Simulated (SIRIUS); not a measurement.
Write the native input for SIRIUS 7.10.0 that does the following.

```yaml
Task: single point
Functional: PBE
Potentials_or_basis: PseudoDojo 0.4.1 PBE standard (scalar relativistic)
Cutoff: 1078 eV
Density_cutoff: 4311 eV
k_mesh: 7 × 7 × 9
Occupations: fermi-dirac, width 0.05 eV
Spin: no spin polarisation
Libxc_names: "[\"XC_GGA_X_PBE\", \"XC_GGA_C_PBE\"]"
Energy_tol: 1e-08 Ha
Density_tol: 1e-06
Mixer: anderson
Mixing_beta: 0.7
Max_scf: 100
Radial_cutoff_for_the_potentials'_integrals: 6.5 bohr
```

TaGe2:

```
Ta Ge
1.0
     4.32912    0.00000    0.00000
    -2.16456    3.74913    0.00000
     0.00000    0.00000    3.04053
Ta Ge
1 2
Direct
  0.00000 0.00000 0.00000
  0.33333 0.66667 0.50000
  0.66667 0.33333 0.50000
```

The cell was built by a generator and needn't be a form met in nature.

The input as run:

sirius.json

```json
{
  "control": {
    "processing_unit": "cpu",
    "verbosity": 2,
    "num_bands_to_print": 30,
    "print_forces": true,
    "print_stress": true
  },
  "parameters": {
    "electronic_structure_method": "pseudopotential",
    "xc_functionals": ["XC_GGA_X_PBE", "XC_GGA_C_PBE"],
    "gk_cutoff": 8.9,
    "pw_cutoff": 17.8,
    "ngridk": [7, 7, 9],
    "shiftk": [0, 0, 0],
    "smearing": "fermi_dirac",
    "smearing_width": 0.0018374661,
    "num_bands": 30,
    "num_mag_dims": 0,
    "num_dft_iter": 100,
    "energy_tol": 1e-08,
    "density_tol": 1e-06
  },
  "iterative_solver": {
    "type": "davidson",
    "min_tolerance": 1e-09,
    "tolerance_scale": [0.1, 0.25]
  },
  "mixer": {
    "type": "anderson",
    "beta": 0.7,
    "max_history": 8
  },
  "settings": {
    "tol_ne": 1e-10,
    "pseudo_grid_cutoff": 6.5
  },
  "unit_cell": {
    "lattice_vectors": [
      [8.180855393626, 0.0, 0.0],
      [-4.090427696813, 7.084828603262, 0.0],
      [0.0, 0.0, 5.745770579976]
    ],
    "atom_coordinate_units": "lattice",
    "atom_types": ["Ta", "Ge"],
    "atom_files": {
      "Ge": "Ge.json",
      "Ta": "Ta.json"
    },
    "atoms": {
      "Ta": [
        [0.0, 0.0, 0.0]
      ],
      "Ge": [
        [0.33333333, 0.66666667, 0.5],
        [0.66666667, 0.33333333, 0.5]
      ]
    }
  }
}
```

Potentials or basis: PseudoDojo 0.4.1 PBE standard (scalar relativistic).

The run is started by

```console
$ upf_to_json Ge.upf
$ upf_to_json Ta.upf
$ OMP_NUM_THREADS=1 sirius.scf --input=sirius.json --output=out.json --task=0
```

Results of the run:

* Pressure: 7.5 GPa
* Band gap on the k mesh: none (metal or under the smearing width)

It took 2 min on 1 thread of Arm Neoverse V1, with other jobs on the host, peak memory 0.59 GiB.
